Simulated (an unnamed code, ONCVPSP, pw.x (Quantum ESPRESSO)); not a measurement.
silicon: does the ONCV potential hold in the solid?

silicon, optimised norm-conserving Vanderbilt (ONCV), made with ONCVPSP 4.0.1.1 (patched build) (PBE, scalar-relativistic). Core [Ne], reference 3s2 3p2. Waves: 3s: rc 1.75 bohr, ncon 4, nbas 8, qcut 4.1 1/bohr, 1 projector; 3p: rc 2.25 bohr, ncon 4, nbas 8, qcut 2.9 1/bohr, 1 projector; d scattering state at 0.43 Ha: rc 2.25 bohr, ncon 3, nbas 7, qcut 4.1 1/bohr, 1 projector. Local part: polynomial inside 1.65 bohr (lpopt 5, dvloc0 0 Ha). Core correction: Teter function, fcfact 3, rcfact 1.5.

Atomic tests: cutoffs needed: 7.5 Ha and 17 Ha (the cutoffs (Ha) at which the residual kinetic energy of the hardest occupied pseudo-wave falls to 1 and 0.1 mHa per electron); ghost test: no bound ghost flagged; no localised positive-energy state flagged; largest excitation error: +7.1 meV (all-electron minus pseudo) for 3s2 3p0, out of 4 test configurations.

Crystal test: bcc Si in pw.x 7.5, no spin, 15³ k-points, Fermi–Dirac smearing 0.01 Ry, cutoffs 50/200 Ry. The reference is all-electron LAPW (unnamed code) with the same functional, mesh and smearing; V0 and B0 come from Birch–Murnaghan fits to the pressures at five volumes. Errors are pseudo minus all-electron; Δ is the rms difference of the E(V) curves that follow from these fits, minima aligned, over ±6 % about the mean V0. Mesh and smearing are coarse, so the numbers serve the comparison and aren't converged zero-temperature values; the lattice is a test structure that the element need not adopt.

| V (Å³/atom) | P all-electron (GPa) | P pseudo (GPa) |
| --- | --- | --- |
| 13.863 | 5.77 | 5.16 |
| 14.228 | 2.88 | 2.31 |
| 14.593 | 0.35 | -0.18 |
| 14.958 | -1.86 | -2.35 |
| 15.323 | -3.80 | -4.25 |

All-electron: a0 = 3.083 Å (V0 = 14.65 Å³/atom), B0 = 93.0 GPa.

Pseudopotential: mean pressure error (GPa): -0.53; a0 (Å): 3.077; a0 error (%): -0.19; B0 error (%): +0.7; Δ (meV/atom): 1.7.

**Question.** At the middle volume, how do free energy and pressure move when the wave cutoff is lowered (ecutrho kept at four times it)?

**Answer.**

```csv
cutoff (Ry),shift of F (meV/atom),shift of P (GPa)
22,+7.5,+0.05
30,+3.4,-0.07
40,+1.1,+0.04
```

The run at the middle volume (120 k-points, 6 iterations) took about 11 s on one core of a shared host (Neoverse-N1, 64 threads, 124 GiB, load 55).
